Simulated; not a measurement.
## AlIr, a known structure type with other elements, at an estimated volume

```
Ir Al
1.0
     2.99560    0.00000    0.00000
     0.00000    2.99560    0.00000
     0.00000    0.00000    2.99560
Ir Al
1 1
Direct
  0.00000 0.00000 0.00000
  0.50000 0.50000 0.50000
```

Method: PBE, no spin polarisation; PAW, plane waves to 420 eV, 11×11×11 Γ-centred mesh, gaussian occupations (width 0.0191 eV), atoms fixed.

Is it stable against the elements?

-0.92 eV an atom against the elements' usual phases (free molecules for gases, crystals otherwise, with no correction for O₂ or N₂), so it is bound against them; other compounds may still compete. Relaxing would lower it.

How is the charge shared?

Bader charges in e: Al +2.21, Ir -2.21. In the mean Al gives up most and Ir takes most.

Is there a gap?

It is a metal, with about 0.24 states/eV a cell as the mean within 0.25 eV of the Fermi level, mostly Ir d (68 %) and Al p (18 %).

Is the cell too large or too small?

The pressure is 4.7 GPa (compression positive), so with the atoms held at these fractions the cell would first expand.

Origin: a known structure type with other elements, at an estimated volume, so it need not be a known compound.

Timing: the run behind this (2 atoms in its input) needed 12 s of wall time on one thread (processor not recorded). The program was a development build.
